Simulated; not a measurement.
Guessed and relaxed cells of SiRu

The guess for SiRu was made by a generator: ordered superstructure of hcp (P-6m2, No. 187) (sublattice all; occupants of the shared sites, in ratio, Ru: 1, Si: 1). Lengths were set from tabulated atomic sizes, so they are only a guess.

start:

Space group P-6m2 (No. 187). a = 2.846 Å, b = 2.846 Å, c = 4.647 Å, α = 90.00°, β = 90.00°, γ = 120.00°
| atom | site | symmetry | x | y | z |
| --- | --- | --- | --- | --- | --- |
| Si | 1f | -6m2 | 0.6667 | 0.3333 | 0.5000 |
| Ru | 1c | -6m2 | 0.3333 | 0.6667 | 0.0000 |

Level of theory: DFT PBE, scalar-relativistic, plane waves, PAW. Cutoff 420 eV, Gaussian smearing, Γ-centred meshes. Cell and atoms relax first on a coarse mesh and then on a finer one. In between, the cell is made exact in the group found at 0.06 Å. In metals the finer mesh still leaves noise of several meV/atom or more. The steps can't lower the symmetry of their start. No spin polarisation in the relaxation; trial moments died out in a coarse test.

end:

Space group P-6m2 (No. 187). a = 2.932 Å, b = 2.932 Å, c = 3.616 Å, α = 90.00°, β = 90.00°, γ = 120.00°
```json
{"atom": "Si", "site": "1f", "symmetry": "-6m2", "x": "0.6667", "y": "0.3333", "z": "0.5000"}
{"atom": "Ru", "site": "1c", "symmetry": "-6m2", "x": "0.3333", "y": "0.6667", "z": "0.0000"}
```

The symmetry stays P-6m2 (No. 187). The end has the tungsten carbide type. The volume per atom shrinks by 17.4 %, from 16.3 to 13.5 Å³. The shortest distance goes from 2.85 Å (Si–Ru, Ru–Ru and Si–Si) to 2.48 Å (Si–Ru). The ratio c/a of the conventional cell changes by a factor of 0.76. The energy falls by about 0.85 eV/atom (the start's value is from the coarse mesh).

- Volume per atom: 13.46 Å³
- Density: 7.97 g/cm³
- Formation energy: −0.48 eV/atom
- Gap on the 24×24×16 mesh of the 2-atom cell: 0 eV (a metal)

The zero of energy is the elements' standard structures at the same level; no fitted shifts are applied. Whether it is stable depends on the other phases of the system, which aren't compared here.

The last run used Gaussian smearing of 0.10 eV. Symmetry constrained the relaxation, so the result can be a saddle point. In all, the 4 runs took 4.2 min on 1 thread of Arm Neoverse N1, on a shared host.
